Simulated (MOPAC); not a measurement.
# ZrO2 at PM7: moving one setting at a time

Which settings matter? One reference run, then one change at a time; some changes are unwise on purpose.

Method: PM7, atoms fixed, no spin polarisation, in MOPAC 23.2.5.

### Step 1. The starting structure

The structure is cubic, space group Fm-3m (No. 225). The conventional cell has a = 5.089 Å, b = 5.089 Å, c = 5.089 Å, α = 90.00°, β = 90.00°, γ = 90.00°. Zr (site symmetry m-3m) has 8 O at 2.20 Å as nearest neighbours. O (site symmetry -43m) is surrounded by 4 Zr at 2.20 Å.

Structure file:

```
CELL_PARAMETERS angstrom
0.00000 2.54471 2.54471
2.54471 0.00000 2.54471
2.54471 2.54471 0.00000
ATOMIC_POSITIONS crystal
Zr 0.00000 0.00000 0.00000
O 0.25000 0.25000 0.25000
O 0.75000 0.75000 0.75000
```

The structure type (fluorite) is imposed and need not be the compound's stable one.

### Step 2. The reference run

The gap of PM6 and PM7 is a difference of Hartree-Fock-like orbital energies, with no screening; it often comes out too large, and it hangs on the parameters.

The input, run.mop:

```
PM7 1SCF GRADIENTS AUX(PRECISION=6) THREADS=1
crystal as a cluster of 2x2x2 conventional cells

Zr 5.089427 1 0.000000 1 0.000000 1
O 6.361784 1 1.272357 1 1.272357 1
O 8.906498 1 3.817070 1 3.817070 1
Zr 7.634141 1 2.544714 1 0.000000 1
O 8.906498 1 3.817070 1 1.272357 1
O 1.272357 1 6.361784 1 3.817070 1
Zr 7.634141 1 0.000000 1 2.544714 1
O 8.906498 1 1.272357 1 3.817070 1
O 1.272357 1 3.817070 1 6.361784 1
Zr 0.000000 1 0.000000 1 0.000000 1
O 1.272357 1 1.272357 1 1.272357 1
O 3.817070 1 3.817070 1 3.817070 1
Zr 2.544714 1 2.544714 1 0.000000 1
O 3.817070 1 3.817070 1 1.272357 1
O 6.361784 1 6.361784 1 3.817070 1
Zr 5.089427 1 5.089427 1 0.000000 1
O 6.361784 1 6.361784 1 1.272357 1
O 8.906498 1 8.906498 1 3.817070 1
Zr 7.634141 1 7.634141 1 0.000000 1
O 8.906498 1 8.906498 1 1.272357 1
O 1.272357 1 1.272357 1 3.817070 1
Zr 2.544714 1 0.000000 1 2.544714 1
O 3.817070 1 1.272357 1 3.817070 1
O 6.361784 1 3.817070 1 6.361784 1
Zr 5.089427 1 2.544714 1 2.544714 1
O 6.361784 1 3.817070 1 3.817070 1
O 8.906498 1 6.361784 1 6.361784 1
Zr 7.634141 1 5.089427 1 2.544714 1
O 8.906498 1 6.361784 1 3.817070 1
O 1.272357 1 8.906498 1 6.361784 1
Zr 5.089427 1 0.000000 1 5.089427 1
O 6.361784 1 1.272357 1 6.361784 1
O 8.906498 1 3.817070 1 8.906498 1
Zr 7.634141 1 2.544714 1 5.089427 1
O 8.906498 1 3.817070 1 6.361784 1
O 1.272357 1 6.361784 1 8.906498 1
Zr 7.634141 1 0.000000 1 7.634141 1
O 8.906498 1 1.272357 1 8.906498 1
O 1.272357 1 3.817070 1 1.272357 1
Zr 0.000000 1 5.089427 1 0.000000 1
O 1.272357 1 6.361784 1 1.272357 1
O 3.817070 1 8.906498 1 3.817070 1
Zr 2.544714 1 7.634141 1 0.000000 1
O 3.817070 1 8.906498 1 1.272357 1
O 6.361784 1 1.272357 1 3.817070 1
Zr 0.000000 1 2.544714 1 2.544714 1
O 1.272357 1 3.817070 1 3.817070 1
O 3.817070 1 6.361784 1 6.361784 1
Zr 2.544714 1 5.089427 1 2.544714 1
O 3.817070 1 6.361784 1 3.817070 1
O 6.361784 1 8.906498 1 6.361784 1
Zr 5.089427 1 7.634141 1 2.544714 1
O 6.361784 1 8.906498 1 3.817070 1
O 8.906498 1 1.272357 1 6.361784 1
Zr 0.000000 1 0.000000 1 5.089427 1
O 1.272357 1 1.272357 1 6.361784 1
O 3.817070 1 3.817070 1 8.906498 1
Zr 2.544714 1 2.544714 1 5.089427 1
O 3.817070 1 3.817070 1 6.361784 1
O 6.361784 1 6.361784 1 8.906498 1
Zr 5.089427 1 5.089427 1 5.089427 1
O 6.361784 1 6.361784 1 6.361784 1
O 8.906498 1 8.906498 1 8.906498 1
Zr 7.634141 1 7.634141 1 5.089427 1
O 8.906498 1 8.906498 1 6.361784 1
O 1.272357 1 1.272357 1 8.906498 1
Zr 2.544714 1 0.000000 1 7.634141 1
O 3.817070 1 1.272357 1 8.906498 1
O 6.361784 1 3.817070 1 1.272357 1
Zr 5.089427 1 2.544714 1 7.634141 1
O 6.361784 1 3.817070 1 8.906498 1
O 8.906498 1 6.361784 1 1.272357 1
Zr 7.634141 1 5.089427 1 7.634141 1
O 8.906498 1 6.361784 1 8.906498 1
O 1.272357 1 8.906498 1 1.272357 1
Zr 0.000000 1 7.634141 1 2.544714 1
O 1.272357 1 8.906498 1 3.817070 1
O 3.817070 1 1.272357 1 6.361784 1
Zr 0.000000 1 5.089427 1 5.089427 1
O 1.272357 1 6.361784 1 6.361784 1
O 3.817070 1 8.906498 1 8.906498 1
Zr 2.544714 1 7.634141 1 5.089427 1
O 3.817070 1 8.906498 1 6.361784 1
O 6.361784 1 1.272357 1 8.906498 1
Zr 0.000000 1 2.544714 1 7.634141 1
O 1.272357 1 3.817070 1 8.906498 1
O 3.817070 1 6.361784 1 1.272357 1
Zr 2.544714 1 5.089427 1 7.634141 1
O 3.817070 1 6.361784 1 8.906498 1
O 6.361784 1 8.906498 1 1.272357 1
Zr 5.089427 1 7.634141 1 7.634141 1
O 6.361784 1 8.906498 1 8.906498 1
O 8.906498 1 1.272357 1 1.272357 1
Zr 0.000000 1 7.634141 1 7.634141 1
O 1.272357 1 8.906498 1 8.906498 1
O 3.817070 1 1.272357 1 1.272357 1
Tv 10.178854 1 0.000000 1 0.000000 1
Tv 0.000000 1 10.178854 1 0.000000 1
Tv 0.000000 1 0.000000 1 10.178854 1
```

On the command line:

```console
mopac run.mop
```

Log:

```text
be used
 *  1SCF       - DO 1 SCF AND THEN STOP
 *  THREADS=1  - MULTI-THREADING NOT USED
 *  T=         - A TIME OF 172800.0 SECONDS REQUESTED
 *  DUMP=N     - RESTART FILE WRITTEN EVERY 7200.0 SECONDS REQUESTED
 *  AUX        - OUTPUT AUXILIARY INFORMATION
 *  GRADIENTS  - ALL GRADIENTS TO BE PRINTED
 *******************************************************************************
PM7 1SCF GRADIENTS AUX(PRECISION=6) THREADS=1
 crystal as a cluster of 2x2x2 conventional cells

   ATOM   CHEMICAL          X               Y               Z
  NUMBER   SYMBOL      (ANGSTROMS)     (ANGSTROMS)     (ANGSTROMS)

     1      Zr          5.08942700  *   0.00000000  *   0.00000000  *
     2       O          6.36178400  *   1.27235700  *   1.27235700  *
     3       O          8.90649800  *   3.81707000  *   3.81707000  *
[... 95 lines of this table left out ...]
    99      Tv          0.00000000  *   0.00000000  *  10.17885400  *

                   THE SYSTEM IS A SOLID

                UNIT CELL TRANSLATION VECTORS

              X                Y              Z
    T1 =    10.1788540      0.0000000      0.0000000
    T2 =     0.0000000     10.1788540      0.0000000
    T3 =     0.0000000      0.0000000     10.1788540

          CARTESIAN COORDINATES

    NO.       ATOM           X           Y           Z

     1        Zr          5.0894      0.0000      0.0000
     2         O          6.3618      1.2724      1.2724
     3         O          8.9065      3.8171      3.8171
[... 92 lines of this table left out ...]
    96         O          3.8171      1.2724      1.2724

 General Reference for PM7:
 "Optimization of Parameters for Semiempirical Methods VI: More Modifications to the
 NDDO Approximations and Re-optimization of Parameters", J. J. P. Stewart, J. Mol. Mod., 1:32, 19 (2013)

           Empirical Formula: O64 Zr32  =    96 atoms

      RHF CALCULATION, NO. OF DOUBLY OCCUPIED LEVELS = 256

                   THE SYSTEM IS A SOLID

                UNIT CELL TRANSLATION VECTORS

              X                Y              Z
    T1 =    10.1788540      0.0000000      0.0000000
    T2 =     0.0000000     10.1788540      0.0000000
    T3 =     0.0000000      0.0000000     10.1788540

 -------------------------------------------------------------------------------
 PM7 1SCF GRADIENTS AUX(PRECISION=6) THREADS=1
 crystal as a cluster of 2x2x2 conventional cells

     1SCF WAS SPECIFIED, SO BFGS WAS NOT USED
     SCF FIELD WAS ACHIEVED

                              PM7 CALCULATION
                                                       MOPAC v23.2.5 Linux

          FINAL HEAT OF FORMATION =      -8580.86559 KCAL/MOL =  -35902.34161 KJ/MOL
          H.o.F. per unit cell    =       -268.15205 KCAL, for 32 unit cells, unit cell = O2 Zr1

          GRADIENT NORM           =         99.75134          =       10.18083 PER ATOM
          IONIZATION POTENTIAL    =         -4.583842 EV
          HOMO LUMO ENERGIES (EV) =          4.584 14.073
          NO. OF FILLED LEVELS    =        256
          MOLECULAR WEIGHT        =       3943.0016         POINT GROUP:  C3v

          VOLUME OF UNIT CELL     =       1054.622 CUBIC ANGSTROMS

          DENSITY                 =          6.208 GRAMS/CC
                              A   =         10.179 ANGSTROMS
                              B   =         10.179 ANGSTROMS
                              C   =         10.179 ANGSTROMS
                            ALPHA =         90.000 DEGREES
                            BETA  =         90.000 DEGREES
                            GAMMA =         90.000 DEGREES

           Pressure required to constrain translation vectors
           Tv(  97)  Pressure:   3.86 GPa
           Tv(  98)  Pressure:   3.86 GPa
           Tv(  99)  Pressure:   3.86 GPa

           Stress tensor in GPa using Voigt notation (xx, yy, zz, yz, xz, xy):
               -3.866    -3.867    -3.865    -0.001    -0.002    -0.002

          SCF CALCULATIONS        =          1

          WALL-CLOCK TIME         =     30.750 SECONDS
          COMPUTATION TIME        =     30.732 SECONDS

          LARGEST ATOMIC GRADIENTS

          Atom     Label                     Cartesian Gradients           Cartesian Coordinates       |Gradient|
                                           X          Y          Z        X          Y          Z

[... 6 lines left out ...]
       FINAL  POINT  AND  DERIVATIVES
[... 133 lines left out ...]
    132         44  O    CARTESIAN Z     1.272357      0.021654  KCAL/ANGSTROM
    133         45  O    CARTESIAN X     6.361784     -0.003410  KCAL/ANGSTROM
    134         45  O    CARTESIAN Y     1.272357     -0.004994  KCAL/ANGSTROM
    135         45  O    CARTESIAN Z     3.817070      0.020865  KCAL/ANGSTROM
    136         46 Zr    CARTESIAN X     0.000000      0.031750  KCAL/ANGSTROM
    137         46 Zr    CARTESIAN Y     2.544714      0.028185  KCAL/ANGSTROM
    138         46 Zr    CARTESIAN Z     2.544714      0.021625  KCAL/ANGSTROM
    139         47  O    CARTESIAN X     1.272357     -0.005398  KCAL/ANGSTROM
    140         47  O    CARTESIAN Y     3.817070     -0.009014  KCAL/ANGSTROM
    141         47  O    CARTESIAN Z     3.817070     -0.020979  KCAL/ANGSTROM
    142         48  O    CARTESIAN X     3.817070      0.006643  KCAL/ANGSTROM
    143         48  O    CARTESIAN Y     6.361784     -0.002945  KCAL/ANGSTROM
    144         48  O    CARTESIAN Z     6.361784     -0.024105  KCAL/ANGSTROM
    145         49 Zr    CARTESIAN X     2.544714      0.022617  KCAL/ANGSTROM
    146         49 Zr    CARTESIAN Y     5.089427      0.016299  KCAL/ANGSTROM
    147         49 Zr    CARTESIAN Z     2.544714     -0.001420  KCAL/ANGSTROM
    148         50  O    CARTESIAN X     3.817070     -0.013937  KCAL/ANGSTROM
    149         50  O    CARTESIAN Y     6.361784     -0.005344  KCAL/ANGSTROM
    150         50  O    CARTESIAN Z     3.817070     -0.038044  KCAL/ANGSTROM
    151         51  O    CARTESIAN X     6.361784     -0.014905  KCAL/ANGSTROM
    152         51  O    CARTESIAN Y     8.906498      0.004130  KCAL/ANGSTROM
    153         51  O    CARTESIAN Z     6.361784     -0.029689  KCAL/ANGSTROM
    154         52 Zr    CARTESIAN X     5.089427      0.020950  KCAL/ANGSTROM
    155         52 Zr    CARTESIAN Y     7.634141      0.022249  KCAL/ANGSTROM
    156         52 Zr    CARTESIAN Z     2.544714      0.009622  KCAL/ANGSTROM
    157         53  O    CARTESIAN X     6.361784      0.000695  KCAL/ANGSTROM
    158         53  O    CARTESIAN Y     8.906498     -0.019547  KCAL/ANGSTROM
    159         53  O    CARTESIAN Z     3.817070     -0.021718  KCAL/ANGSTROM
    160         54  O    CARTESIAN X     8.9064
[...]
*   3.81707000  *   1.27235700  *
    40      Zr          0.00000000  *   5.08942700  *   0.00000000  *
    41       O          1.27235700  *   6.36178400  *   1.27235700  *
[... 57 lines of this table left out ...]
    99      Tv          0.00000000  *   0.00000000  *  10.17885400  *

                             CARTESIAN COORDINATES

   1   Zr        5.089427000     0.000000000     0.000000000
   2    O        6.361784000     1.272357000     1.272357000
   3    O        8.906498000     3.817070000     3.817070000
[... 92 lines of this table left out ...]
  96    O        3.817070000     1.272357000     1.272357000

           Empirical Formula: O64 Zr32  =    96 atoms

                  EIGENVALUES
 -13.91391 -12.78812 -12.78812 -12.78810 -12.78809 -12.59994 -12.59993 -12.59992
 -12.58331 -12.58330 -12.58329 -12.58329 -12.58329 -12.58328 -11.87177 -11.87176
 -11.87175 -11.87167 -11.87166 -11.87165 -11.87164 -11.87162 -11.87161 -11.87154
[... 64 lines of this table left out ...]
  41.63439  41.63442  47.73071  47.73071  47.73072  47.73073  47.73074  47.73074

              NET ATOMIC CHARGES AND DIPOLE CONTRIBUTIONS

  ATOM NO.   TYPE          CHARGE      No. of ELECS.   s-Pop       p-Pop       d-Pop
    1         Zr           2.147372        1.8526     0.19738     0.14187     1.51338
    2          O          -1.073757        7.0738     1.73921     5.33455
    3          O          -1.073680        7.0737     1.73920     5.33448
[... 92 lines of this table left out ...]
   96          O          -1.073605        7.0736     1.73921     5.33440

          ATOMIC ORBITAL ELECTRON POPULATIONS

     Atom    s        px        py        pz      x^2-y^2     xz        z^2       yz        xy
    1 Zr   0.19738   0.04729   0.04729   0.04729   0.21046   0.36415   0.21046   0.36415   0.36415
    2  O   1.73921   1.77821   1.77818   1.77816
    3  O   1.73920   1.77812   1.77819   1.77816
[... 92 lines of this table left out ...]
   96  O   1.73921   1.77811   1.77814   1.77815

 **********************
 *                    *
 * JOB ENDED NORMALLY *
 *                    *
 **********************

 TOTAL JOB TIME:            30.91 SECONDS

 == MOPAC DONE ==
```

It took 31 s on 1 thread of Arm Neoverse N1, shared host; peak memory 0.071 GiB.

Gap 9.49 eV. The 96 atoms of the cluster fold only a few k-points onto the zone centre, so gap and energy may not be converged in the cluster's size.

### Step 3. Change: method = PM6-ORG

Edit run.mop of step 2 so:

```diff
@@ -1,2 +1,2 @@
-PM7 1SCF GRADIENTS AUX(PRECISION=6) THREADS=1
+PM6-ORG 1SCF GRADIENTS AUX(PRECISION=6) THREADS=1
 crystal as a cluster of 2x2x2 conventional cells
```

On the command line:

```console
mopac run.mop
```

Log:

```text
[... start of the log left out ...]
    84         O          6.3618      1.2724      8.9065
    85        Zr          0.0000      2.5447      7.6341
    86         O          1.2724      3.8171      8.9065
    87         O          3.8171      6.3618      1.2724
    88        Zr          2.5447      5.0894      7.6341
    89         O          3.8171      6.3618      8.9065
    90         O          6.3618      8.9065      1.2724
    91        Zr          5.0894      7.6341      7.6341
    92         O          6.3618      8.9065      8.9065
    93         O          8.9065      1.2724      1.2724
    94        Zr          0.0000      7.6341      7.6341
    95         O          1.2724      8.9065      8.9065
    96         O          3.8171      1.2724      1.2724

          DATA ARE NOT AVAILABLE FOR ELEMENT NO. 40

          Parameters for some elements are missing

           Empirical Formula: O64 Zr32  =    96 atoms

 ******************************************************************************
 *                                                                            *
 *     Error and normal termination messages reported in this calculation     *
 *                                                                            *
 * Parameters for some elements are missing                                   *
 * JOB ENDED NORMALLY                                                         *
 *                                                                            *
 ******************************************************************************

 TOTAL JOB TIME:             0.01 SECONDS

 == MOPAC DONE ==
```

It took 0.09 s on 1 thread of Arm Neoverse N1, shared host; peak memory 0.013 GiB.

The program refused the job: «Parameters for some elements are missing».

### Step 4. Change: method = MNDO

Edit run.mop of step 3 so:

```diff
@@ -1,2 +1,2 @@
-PM6-ORG 1SCF GRADIENTS AUX(PRECISION=6) THREADS=1
+MNDO 1SCF GRADIENTS AUX(PRECISION=6) THREADS=1
 crystal as a cluster of 2x2x2 conventional cells
```

On the command line:

```console
mopac run.mop
```

Log:

```text
[... start of the log left out ...]
    88        Zr          2.5447      5.0894      7.6341
    89         O          3.8171      6.3618      8.9065
    90         O          6.3618      8.9065      1.2724
    91        Zr          5.0894      7.6341      7.6341
    92         O          6.3618      8.9065      8.9065
    93         O          8.9065      1.2724      1.2724
    94        Zr          0.0000      7.6341      7.6341
    95         O          1.2724      8.9065      8.9065
    96         O          3.8171      1.2724      1.2724

  O: (MNDO): M.J.S. DEWAR, W. THIEL, J. AM. CHEM. SOC., 99, 4899, (1977)
 DATA ARE NOT AVAILABLE FOR ELEMENT NO. 40

          SOME ELEMENTS HAVE BEEN SPECIFIED FOR WHICH
          NO PARAMETERS ARE AVAILABLE.  CALCULATION STOPPED.

          Parameters for some elements are missing

           Empirical Formula: O64 Zr32  =    96 atoms

 ******************************************************************************
 *                                                                            *
 *     Error and normal termination messages reported in this calculation     *
 *                                                                            *
 * Parameters for some elements are missing                                   *
 * JOB ENDED NORMALLY                                                         *
 *                                                                            *
 ******************************************************************************

 TOTAL JOB TIME:             0.01 SECONDS

 == MOPAC DONE ==
```

Wall time 0.08 s (1 thread of Arm Neoverse N1, shared host); peak memory 0.013 GiB.

The program refused the job: «Parameters for some elements are missing».

(Continued in part 2 of 2.)
